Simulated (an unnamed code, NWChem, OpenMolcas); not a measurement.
# Computed against measured: dipole moment

10 molecules of light elements (H to F); the dipole moment in D, computed less measured. Shapes, held fixed at every level: PBE0-D4/def2-TZVP. No vibrational averaging. Dipoles are compared by magnitude; molecules under 1 D, whose direction can flip, are left out. Programs: unnamed code, NWChem 7.3.0, OpenMolcas 26.06. A level may come from different programs for different species; with the same settings they agree closely. Measured values: NIST CCCBDB.

Levels: A = HF/def2-SVP; B = HF/aug-cc-pVDZ; C = PBE0/def2-SVP.

```json
{"molecule": "C2H2O (SMILES C=C=O)", "measured": "1.42", "A": "+0.26", "B": "+0.35", "C": "-0.07"}
{"molecule": "CH2F2 (difluoromethane)", "measured": "1.97", "A": "+0.30", "B": "+0.21", "C": "-0.11"}
{"molecule": "C2H2F2 (SMILES C=C(F)F)", "measured": "1.38", "A": "+0.08", "B": "+0.12", "C": "-0.31"}
{"molecule": "CH4O (methanol)", "measured": "1.70", "A": "+0.18", "B": "+0.07", "C": "-0.03"}
{"molecule": "C2H3FO (acetyl fluoride)", "measured": "2.96", "A": "+0.30", "B": "+0.34", "C": "-0.11"}
{"molecule": "C3H3N (acrylonitrile)", "measured": "3.87", "A": "+0.36", "B": "+0.52", "C": "-0.05"}
{"molecule": "CH5N (methylamine)", "measured": "1.31", "A": "+0.13", "B": "+0.07", "C": "+0.03"}
{"molecule": "C2H5F (SMILES CCF)", "measured": "1.96", "A": "+0.20", "B": "+0.16", "C": "-0.12"}
{"molecule": "C2H5N (N-methylmethanimine)", "measured": "1.53", "A": "+0.21", "B": "+0.21", "C": "-0.09"}
{"molecule": "C3H6O (acetone)", "measured": "2.88", "A": "+0.40", "B": "+0.51", "C": "-0.01"}
```

Question: Which level does best on this set, which worst, and which err to one side?

Answer: 
```csv
level,kind,mean error,mean absolute error,worst case
HF/def2-SVP,Hartree–Fock,+0.242,0.242,C3H6O
HF/aug-cc-pVDZ,Hartree–Fock,+0.256,0.256,C3H3N
PBE0/def2-SVP,global hybrid,-0.087,0.093,C2H2F2
```

On this set PBE0/def2-SVP has the smallest mean absolute error and HF/aug-cc-pVDZ the largest. Without C3H3N the largest would be that of HF/def2-SVP. HF/def2-SVP is too high in 10 of 10; HF/aug-cc-pVDZ is too high in 10 of 10; PBE0/def2-SVP is too low in 9 of 10. The levels differ in basis as well as in method. The largest two are near a tie. The set is small.

Hartree–Fock makes these molecules too polar because it lacks electron correlation. Correlation mixes in configurations that return charge from the electronegative O, N or F to its neighbours, most easily through polarisable π bonds. In the shared def2-SVP basis, PBE0 gives a smaller dipole than Hartree–Fock for every molecule, so the change of sign in the mean error comes from the treatment of exchange and correlation, not the basis.

The near-tie between the two Hartree–Fock levels hides opposing basis effects. The larger, diffuse basis lowers the dipole in the saturated molecules and raises it in the unsaturated ones, except N-methylmethanimine, which doesn't change. The close PBE0 result for acetone, -0.01 D, may therefore owe something to cancellation between functional and basis errors. 1,1-Difluoroethene stands out at -0.31 D, probably because π donation from fluorine opposes the C–F σ polarity, leaving the net dipole sensitive to their balance. The ranking doesn't show that PBE0 would keep its lead by the same margin in a larger basis.

Cost, for example: PBE0-D4/def2-TZVP vibrational analysis in the unnamed code (8 runs, 5 to 10 atoms), 7 s to 2.3 min each on 2 threads. Each time covers all that its run computed. Some hosts were shared with other jobs. The unnamed code was a development build.
